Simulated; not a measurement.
All cells: G0W0@PBE, full frequency by contour deformation, hard PAW set made for 700 eV, band sums completed; response cutoff 200 eV, empty bands to 110 eV before completion, primitive cells on a 4×4×4 mesh, no spin-orbit coupling. Band edges are those of the mesh. The build that completes the sums treats q → 0 its own way. The mesh is coarse, the sums aren't at the basis limit and many cells are compressed or hypothetical, so the values aren't those of the ambient crystals.

**Question.** Which cell has the G0W0 gap between the Kohn-Sham band edges equal to 7.30 eV?
A. BN (F-43m), 2 atoms, 5.3 Å³ an atom
B. AlAs (F-43m), 2 atoms, 22.0 Å³ an atom
C. BAs (F-43m), 2 atoms, 13.3 Å³ an atom
D. KBr (Fm-3m), 2 atoms, 34.6 Å³ an atom
E. MgS (Fm-3m), 2 atoms, 17.2 Å³ an atom

**Answer.** D. The others: AlAs 2.16 eV, MgS 4.42 eV, BAs 2.06 eV, BN 6.59 eV.

This ran on a trial build of the method. Model cells at fixed atoms, which needn't be the relaxed known crystals. The mesh overscreens AlAs, BAs strongly, which shrinks the G0W0 correction.
